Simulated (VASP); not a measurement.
Set up this calculation in VASP 6.6.1, as the native input.

| Item | Value |
| --- | --- |
| Task | work function |
| Functional | PBE |
| Potentials or basis | VASP PAW PBE potentials, release 64 (Fe, Al) |
| Cutoff | 700 eV |
| k mesh | 13 × 10 × 1 |
| Occupations | methfessel-paxton, width 0.1 eV |
| Spin | no spin polarisation |
| Dipole correction | yes |
| Further INCAR settings | ALGO = Fast; EDIFF = 1e-06 |

The structure of AlFe lies in POSCAR:

```
AlFe                                    
1.0
    2.8683300000      0.0000000000      0.0000000000
    0.0000000000      4.0564311700      0.0000000000
    0.0000000000      0.0000000000     20.0845965100
  Fe              Al            
     4     4
Direct
     0.0000000000000000    0.0000000000000000    0.3515860605671154
     0.0000000000000000    0.5000000000000000    0.4487241616653738
     0.0000000000000000    0.0000000000000000    0.5512808683346230
     0.0000000000000000    0.5000000000000000    0.6484139394328845
     0.5000000000000000    0.5000000000000000    0.3457589561523170
     0.5000000000000000    0.0000000000000000    0.4511613305229797
     0.5000000000000000    0.5000000000000000    0.5488436994770174
     0.5000000000000000    0.0000000000000000    0.6542410438476830
```

The cell was built by a generator and needn't be a form met in nature.

One way to write it, as run:

INCAR

```
SYSTEM = AlFe
ALGO = Fast ; DIPOL = 0.5 0.5 0.500
EDIFF = 1E-6 ; ENCUT = 700
GGA = PE ; IDIPOL = 3
ISIF = 2 ; ISMEAR = 1
KPAR = 2 ; LASPH = .TRUE.
LCHARG = .TRUE. ; LDIPOL = .TRUE.
LREAL = .FALSE. ; LVACPOTAV = .TRUE.
LVHAR = .TRUE. ; LWAVE = .FALSE.
NELM = 100 ; PREC = Accurate
SIGMA = 0.1
```

KPOINTS

```
k-points
0
G
  13 10 1
  0 0 0
```

Potentials or basis: VASP PAW PBE potentials, release 64 (Fe, Al).

Run with:

```console
$ cat potpaw_PBE.64/Fe/POTCAR potpaw_PBE.64/Al/POTCAR > POTCAR
$ mpirun -np 2 vasp_std > vasp.out
```

Results of the run:

The largest force is 0.005 eV/Å. The band gap on the k mesh is none (metal or under the smearing width), the work function of the upper face is 4.68 eV and the work function of the lower face is 4.69 eV.

Run time: 11 min on 2 MPI ranks on Intel(R) Xeon(R) Platinum 8259CL CPU @ 2.50GHz (Skylake/Cascade Lake), with other jobs on the host, peak memory 0.67 GiB a rank.
